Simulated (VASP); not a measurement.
# GaAs: deformation potentials

GaAs, F-43m (no. 216), 2 atoms in the cell. PBE, deformation potentials by finite strains; PAW potentials As, Ga_d (PBE set).

Variation: hydrostatic, xx deformation; Step (strain; for the hydrostatic kind the relative change of volume): 0.01; Strains: hydrostatic, xx.

## Input

INCAR.step1:
```
SYSTEM = GaAs
PREC = Accurate ; ENCUT = 380
EDIFF = 1E-8 ; LREAL = .FALSE.
LASPH = .TRUE. ; LWAVE = .FALSE.
LCHARG = .FALSE. ; ALGO = Normal
NELM = 100 ; ISMEAR = 0
SIGMA = 0.01 ; EFERMI = MIDGAP
GGA = PE ; IBRION = 2
ISIF = 3 ; NSW = 60
EDIFFG = -0.001
```

INCAR.step2, as INCAR.step1 but for:
```
- IBRION = 2
- ISIF = 3
- NSW = 60
- EDIFFG = -0.001
+ ISYM = 0
+ NBANDS = 17
```

INCAR.step3, as INCAR.step2 but for:
```
- ISYM = 0
+ ICORELEVEL = 1
```

INCAR.step5, as INCAR.step3 but for:
```
- ICORELEVEL = 1
- NBANDS = 17
+ IBRION = 2
+ ISIF = 2
+ NSW = 40
+ EDIFFG = -0.001
```

KPOINTS.step1:
```
k-points
0
Gamma
  9 9 9
```

KPOINTS.step2:
```
k-points
0
Gamma
  10 10 10
```

KPOINTS.step3:
```
k-points
0
Gamma
  7 7 7
```

KPOINTS_OPT:
```
Gamma, valence top, conduction bottom
3
Reciprocal
 0.0000000000  0.0000000000  0.0000000000 1
 0.0000000000  0.0000000000  0.0000000000 1
 0.0000000000  0.0000000000  0.0000000000 1
```

POSCAR.step1:
```
GaAs
1.0
    0.0000000000      2.8268500000      2.8268500000
    2.8268500000      0.0000000000      2.8268500000
    2.8268500000      2.8268500000      0.0000000000
As Ga
1 1
Direct
    0.7500000000      0.7500000000      0.7500000000
    0.0000000000      0.0000000000      0.0000000000
```

POSCAR.step2:
```
As Ga
 1.0000000000000000
    -0.0000000000000000    2.8720501236334788    2.8720501236334788
     2.8720501236334788    0.0000000000000000    2.8720501236334788
     2.8720501236334788    2.8720501236334788    0.0000000000000000
 As  Ga
   1   1
Direct
  0.7500000000000000  0.7500000000000000  0.7500000000000000
  0.0000000000000000  0.0000000000000000 -0.0000000000000000
```

POSCAR.step3:
```
As Ga
 1.0000000000000000
    -0.0000000000000000    2.8624925613414467    2.8624925613414467
     2.8624925613414467    0.0000000000000000    2.8624925613414467
     2.8624925613414467    2.8624925613414467    0.0000000000000000
 As  Ga
   1   1
Direct
  0.7500000000000000  0.7500000000000000  0.7500000000000000
  0.0000000000000000  0.0000000000000000 -0.0000000000000000
```

POSCAR.step4:
```
As Ga
 1.0000000000000000
    -0.0000000000000000    2.8816395976230984    2.8816395976230984
     2.8816395976230984    0.0000000000000000    2.8816395976230984
     2.8816395976230984    2.8816395976230984    0.0000000000000000
 As  Ga
   1   1
Direct
  0.7500000000000001  0.7500000000000001  0.7500000000000001
  0.0000000000000000  0.0000000000000000 -0.0000000000000000
```

POSCAR.step5:
```
As Ga
 1.0000000000000000
     0.0000000000000000    2.8720501236334788    2.8720501236334788
     2.8433296223971438    0.0000000000000000    2.8720501236334788
     2.8433296223971438    2.8720501236334788    0.0000000000000000
 As  Ga
   1   1
Direct
  0.7500000000000002  0.7499999999999999  0.7499999999999999
  0.0000000000000000  0.0000000000000000  0.0000000000000000
```

POSCAR.step6:
```
As Ga
   1.00000000000000
     0.0000000000000000    2.8720501236334788    2.8720501236334788
     2.8433296223971438    0.0000000000000000    2.8720501236334788
     2.8433296223971438    2.8720501236334788    0.0000000000000000
  As              Ga
     1     1
Direct
     0.7500000000000000    0.7500000000000000    0.7500000000000000
     0.0000000000000000    0.0000000000000000    0.0000000000000000
```

POSCAR.step7:
```
As Ga
 1.0000000000000000
     0.0000000000000000    2.8720501236334788    2.8720501236334788
     2.9007706248698137    0.0000000000000000    2.8720501236334788
     2.9007706248698137    2.8720501236334788    0.0000000000000000
 As  Ga
   1   1
Direct
  0.7500000000000000  0.7499999999999999  0.7500000000000000
  0.0000000000000000  0.0000000000000000 -0.0000000000000000
```

POSCAR.step8:
```
As Ga
   1.00000000000000
     0.0000000000000000    2.8720501236334788    2.8720501236334788
     2.9007706248698137    0.0000000000000000    2.8720501236334788
     2.9007706248698137    2.8720501236334788    0.0000000000000000
  As              Ga
     1     1
Direct
     0.7500000000000000    0.7500000000000000    0.7500000000000000
     0.0000000000000000    0.0000000000000000    0.0000000000000000
```

Commands (each step's output is kept before the next begins):
```
cat potpaw_PBE.64/As/POTCAR potpaw_PBE.64/Ga_d/POTCAR > POTCAR
cp INCAR.step1 INCAR
cp KPOINTS.step1 KPOINTS
cp POSCAR.step1 POSCAR
mpirun -np 2 vasp_std > vasp.out
cp CONTCAR POSCAR
cp INCAR.step2 INCAR
cp KPOINTS.step2 KPOINTS
cp POSCAR.step2 POSCAR
mpirun -np 2 vasp_std > vasp.out
cp INCAR.step3 INCAR
cp KPOINTS.step3 KPOINTS
cp POSCAR.step3 POSCAR
mpirun -np 2 vasp_std > vasp.out
cp POSCAR.step4 POSCAR
mpirun -np 2 vasp_std > vasp.out
cp INCAR.step5 INCAR
cp POSCAR.step5 POSCAR
mpirun -np 2 vasp_std > vasp.out
cp INCAR.step3 INCAR
cp POSCAR.step6 POSCAR
mpirun -np 2 vasp_std > vasp.out
cp INCAR.step5 INCAR
cp POSCAR.step7 POSCAR
mpirun -np 2 vasp_std > vasp.out
cp INCAR.step3 INCAR
cp POSCAR.step8 POSCAR
mpirun -np 2 vasp_std > vasp.out
```

## Result

- Gap deformation potential per relative change of volume (eV): -7.28
- The same for the direct gap at Gamma per relative change of volume (eV): -7.28
- Gap deformation potential per strain xx, mean over the states that are equal without strain (eV): -7.28

Shift of the valence top, mean over its states that are equal at rest, against the deepest core levels (eV):

| k point | per relative change of volume | per strain xx |
|---|---|---|
| 0.000 0.000 0.000 | 0.15 | 0.16 |

Shift of the conduction bottom, mean over its states that are equal at rest, against the deepest core levels (eV):

| k point | per relative change of volume | per strain xx |
|---|---|---|
| 0.000 0.000 0.000 | -7.12 | -7.12 |

Limits: Shifts of single edges take the deepest core levels as the reference, which a strain moves a little too.

VASP 6.6.1 took 159 s on 2 cores (Intel Xeon 6975P-C (Granite Rapids)), a shared host.
